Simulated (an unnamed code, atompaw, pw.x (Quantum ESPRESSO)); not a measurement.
Mo (Z = 42): does the PAW (atompaw) potential hold in the solid?

atompaw 4.2.0.5 input, output lines left out:

```
Mo 42
LDA-PW scalarrelativistic loggrid 1500 logderivrange -7 5 301
5 5 4 0 0 0
5 0 1
5 1 0
4 2 5
0 0 0
c
c
c
v
v
c
c
v
v
c
v
2
2.70 2.10 2.20 1.75
n
n
y
0.2
n
custom polynom2 7 10 vanderbiltortho besselshape
3 0 troulliermartins
1.40
1.90
1.80
2.20
2.70
2.70
```

Crystal test: diamond Mo in pw.x 7.5, no spin, 8³ k-points, Fermi–Dirac smearing 0.01 Ry, cutoffs 85/850 Ry. The reference is all-electron LAPW (unnamed code) with the same functional, mesh and smearing; V0 and B0 come from Birch–Murnaghan fits to the pressures at five volumes. Errors are pseudo minus all-electron; Δ is the rms difference of the E(V) curves that follow from these fits, minima aligned, over ±6 % about the mean V0. Mesh and smearing are coarse, so the numbers serve the comparison and aren't converged zero-temperature values; the lattice is a test structure that the element need not adopt.

```csv
V (Å³/atom),P all-electron (GPa),P pseudo (GPa)
20.611,6.66,20.78
21.154,2.96,14.54
21.696,-0.29,9.22
22.238,-3.14,4.55
22.781,-5.66,0.52
```

All-electron: a0 = 5.574 Å (V0 = 21.64 Å³/atom), B0 = 122.9 GPa.

Pseudopotential: mean pressure error (GPa): +9.82. The pressure does not cross zero within the volumes sampled, so no fit is given. The largest radius (2.70 bohr) exceeds half the bond length (2.28 bohr), so the spheres overlap, which is one possible source of error among others. This is a poor potential for the solid.

Question: At the middle volume, how do free energy and pressure move when the wave cutoff is lowered (ecutrho held at 850 Ry)?

Answer:

| cutoff (Ry) | shift of F (meV/atom) | shift of P (GPa) |
| --- | --- | --- |
| 38 | +43.5 | -0.78 |
| 51 | +17.6 | -0.18 |
| 68 | +4.8 | -0.00 |

The 8 pw.x runs together took about 7.8 min on one core of a shared server CPU.
